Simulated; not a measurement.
Theory: DFT PBE, scalar-relativistic, plane waves, PAW. Several structures of Si5Ge2 from a search were relaxed, and the powder pattern of one of them was computed from 10° to 70° in 2θ (λ = 1.5406 Å).

Cu Kα1 powder pattern (kinematic, no thermal factors).
2θ (°) (relative intensity): 19.82 (42), 23.98 (4), 25.99 (6), 29.92 (43), 31.30 (4), 34.17 (100), 35.65 (32), 38.70 (2), 39.81 (66), 40.27 (29), 46.05 (72), 47.41 (1), 49.10 (54), 50.21 (9), 50.97 (6), 53.45 (12), 53.81 (29), 56.38 (1), 58.57 (24), 59.39 (1), 62.17 (1), 62.80 (8), 65.31 (27)

Question: Which structure gives it?
A.

```cif
data_structure
_symmetry_space_group_name_H-M 'C2/m'
_symmetry_Int_Tables_number 12
_cell_length_a 8.9457
_cell_length_b 6.0471
_cell_length_c 4.9296
_cell_angle_alpha 90.000
_cell_angle_beta 115.697
_cell_angle_gamma 90.000
_cell_volume 240.30
loop_
_atom_site_label
_atom_site_type_symbol
_atom_site_symmetry_multiplicity
_atom_site_Wyckoff_symbol
_atom_site_fract_x
_atom_site_fract_y
_atom_site_fract_z
_atom_site_occupancy
Si1 Si 2 a 0.00000 0.00000 0.00000 1
Si2 Si 8 j 0.60168 0.20365 0.38600 1
Ge1 Ge 4 i 0.29336 0.00000 0.02176 1
```

B.

```cif
data_structure
_symmetry_space_group_name_H-M 'R32:H'
_symmetry_Int_Tables_number 155
_cell_length_a 6.5783
_cell_length_b 6.5783
_cell_length_c 13.0803
_cell_angle_alpha 90.000
_cell_angle_beta 90.000
_cell_angle_gamma 120.000
_cell_volume 490.20
loop_
_atom_site_label
_atom_site_type_symbol
_atom_site_symmetry_multiplicity
_atom_site_Wyckoff_symbol
_atom_site_fract_x
_atom_site_fract_y
_atom_site_fract_z
_atom_site_occupancy
Si1 Si 6 c 0.33333 0.66667 0.78100 1
Si2 Si 9 d 0.71964 0.71964 0.00000 1
Ge1 Ge 6 c 0.33333 0.66667 0.36639 1
```

C.

```cif
data_structure
_symmetry_space_group_name_H-M 'P4mm'
_symmetry_Int_Tables_number 99
_cell_length_a 3.7079
_cell_length_b 3.7079
_cell_length_c 8.9515
_cell_angle_alpha 90.000
_cell_angle_beta 90.000
_cell_angle_gamma 90.000
_cell_volume 123.07
loop_
_atom_site_label
_atom_site_type_symbol
_atom_site_symmetry_multiplicity
_atom_site_Wyckoff_symbol
_atom_site_fract_x
_atom_site_fract_y
_atom_site_fract_z
_atom_site_occupancy
Si1 Si 2 c 0.50000 0.00000 0.70649 1
Si2 Si 2 c 0.50000 0.00000 0.98058 1
Si3 Si 1 a 0.00000 0.00000 0.17382 1
Ge1 Ge 2 c 0.50000 0.00000 0.41296 1
```

Answer: C. Its strongest line, at 2θ = 34.17°, has d = λ/(2 sin θ) = 2.622 Å and is the (1 1 0) reflection of the conventional P4mm cell with a = 3.708 Å, c = 8.952 Å. The others have their strongest lines at 27.1° (R32); 35.9° (C2/m). In energy it lies 191 meV/atom above the lowest of those shown.

These are computed cells and needn't be stable.

Timing: 3 of the runs behind this (PBE cell relaxation; inputs of 7 atoms) took 1.9 to 7.1 min of wall time each, on one thread of Intel Xeon at 2.5 GHz (Skylake/Cascade Lake). Launch command: `dft run input.yaml --threads 1 --pin off --max-ram 2560MiB --backend cpu --events-out ev --progress --plain --runs-dir out`. The hosts were shared, so the times are rough. The program was a development build.
